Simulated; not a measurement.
# SnS2: a single-point run

Aim: a sound single-point run of SnS2. The structure is shown as the input types it. The cell is built on a prototype (CdCl2 type) and needn't be the phase found in nature.

Method: density functional or hybrid calculation with the settings of its input, plane waves.

1 further run of the same task is left out (it didn't finish).

## (1) The structure to begin with

It takes space group R-3m (No. 166, trigonal). Conventional cell: a = 3.661 Å, b = 3.661 Å, c = 18.053 Å, α = 90.00°, β = 90.00°, γ = 120.00°. Around Sn (site symmetry -3m) lie 6 S at 2.57 Å. Around S (site symmetry 3m) lie 3 Sn at 2.57 Å.

As a file:

```
Sn S
1.0
     1.83073    1.05697    6.01760
    -1.83073    1.05697    6.01760
     0.00000   -2.11394    6.01760
Sn S
1 2
Cartesian
  0.0000 0.0000 0.0000
  0.0000 0.0000 4.5554
  0.0000 0.0000 13.4974
```

## (2) The calculation

Contents of input.yaml:

```yaml
crystal:
  lattice:
    - [1.8307252305, 1.0569697046, 6.0176040142]
    - [-1.8307252305, 1.0569697046, 6.0176040142]
    - [0.0, -2.1139394093, 6.0176040142]
  atoms:
    - { symbol: Sn, position: [0.0, 0.0, 0.0] }
    - { symbol: S, position: [0.2523399205, 0.2523399205, 0.2523399205] }
    - { symbol: S, position: [0.7476600795, 0.7476600795, 0.7476600795] }
kpoints:
  mp_grid: { grid: [6, 6, 6] }
hamiltonian:
  xc: pbe
scf:
  occupations: { method: methfessel_paxton, width: 1.5 }
  n_extra_bands: 4
output:
  forces: true
  stress: true
  eigenvalues: true
```

Launch:

```console
$ dft run input.yaml --threads 4 --pin off --max-ram 3686MiB --backend cpu --events-out ev --progress --plain --runs-dir out
```

Q: Will this input give a usable result? If not, why, and what should change?

The run converged and reported no error. Convergence says nothing about whether the input makes sense.

In the input, scf.occupations.width is 1.5. Occupations are smeared over electronvolts, wider than many features of the bands.

To check: set scf.occupations.width to 0.2.

Of two timed runs behind this (inputs of 3 atoms), the shorter took 0.62 s of wall time and the longer 0.71 s, on 4 threads (processor not recorded). The program was a development build.
